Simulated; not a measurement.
All numbers below come from DFT PBE, scalar-relativistic, plane waves, PAW. Settings: cutoff 420 eV, Γ-centred meshes spaced at most about 0.3 Å⁻¹, and about 0.25 Å⁻¹ or finer for metals (2π included), Gaussian smearing. Spin is collinear in cells that carry moments; the others ran without spin or lost their moments.

Each guess is relaxed in cell and atoms at zero pressure, on a coarse mesh first where it starts far from rest and then on a converged one. The steps can't lower the symmetry of the start, but it can rise. Energies are static (0 K, no zero-point motion).

Two unrelaxed guesses for ScBiTe3:

A.

```cif
data_structure
_symmetry_space_group_name_H-M 'Pm-3m'
_symmetry_Int_Tables_number 221
_cell_length_a 5.2316
_cell_length_b 5.2316
_cell_length_c 5.2316
_cell_angle_alpha 90.000
_cell_angle_beta 90.000
_cell_angle_gamma 90.000
_cell_volume 143.19
loop_
_atom_site_label
_atom_site_type_symbol
_atom_site_symmetry_multiplicity
_atom_site_Wyckoff_symbol
_atom_site_fract_x
_atom_site_fract_y
_atom_site_fract_z
_atom_site_occupancy
Sc1 Sc 1 a 0.00000 0.00000 0.00000 1
Bi1 Bi 1 b 0.50000 0.50000 0.50000 1
Te1 Te 3 c 0.00000 0.50000 0.50000 1
```

B.

```cif
data_structure
_symmetry_space_group_name_H-M 'P4mm'
_symmetry_Int_Tables_number 99
_cell_length_a 4.4159
_cell_length_b 4.4159
_cell_length_c 9.3557
_cell_angle_alpha 90.000
_cell_angle_beta 90.000
_cell_angle_gamma 90.000
_cell_volume 182.44
loop_
_atom_site_label
_atom_site_type_symbol
_atom_site_symmetry_multiplicity
_atom_site_Wyckoff_symbol
_atom_site_fract_x
_atom_site_fract_y
_atom_site_fract_z
_atom_site_occupancy
Sc1 Sc 1 a 0.00000 0.00000 0.56800 1
Bi1 Bi 1 b 0.50000 0.50000 0.07804 1
Te1 Te 2 c 0.50000 0.00000 0.47774 1
Te2 Te 1 a 0.00000 0.00000 0.99758 1
```

**Question.** Do they relax into the same structure? If not, which is lower?

**Answer.** No. B ends lower, by 0.80 eV/atom. A: Pm-3m at 28.6 Å³/atom → Pm-3m (cubic perovskite type) at 39.5 Å³/atom; B: P4mm at 36.5 Å³/atom → P4mm at 34.5 Å³/atom. Counting Te atoms around Bi and Sc (those within 1.25 times the shortest such distance or 1.15 times the sum of covalent radii; the shortest distance is added where it is long for a bond), the end of A has Sc 12 from 4.1 Å, Bi 6 and the end of B has Sc 5, Bi 4. End of A. Conventional cell: a = 5.825 Å. Around Sc lie 12 Te at 4.12 Å; Bi has 6 Te at 2.91 Å; Te is surrounded by 2 Bi at 2.91 Å, 4 Sc at 4.12 Å and 8 Te at 4.12 Å. End of B. Conventional cell: a = 4.443 Å, c = 8.749 Å. Sc has 5 Te at 2.85–2.95 Å and 4 Bi at 3.77 Å; around Bi lie 4 Te at 3.23 Å and 4 Sc at 3.77 Å; Te on a site of symmetry 2mm has 2 Sc at 2.95 Å and 4 Te at 3.14 Å; 1 more site not described.

Ends held by symmetry can be saddle points. Weakly bound directions are ill-defined at this level, which has no dispersion term (P4mm), and this can change margins and order among such cells. Spin–orbit coupling, which can matter for Bi and Te, is left out. The magnetic state reached may not be the lowest. Some types were kept out of the candidates beforehand, so the set may lack a known form.
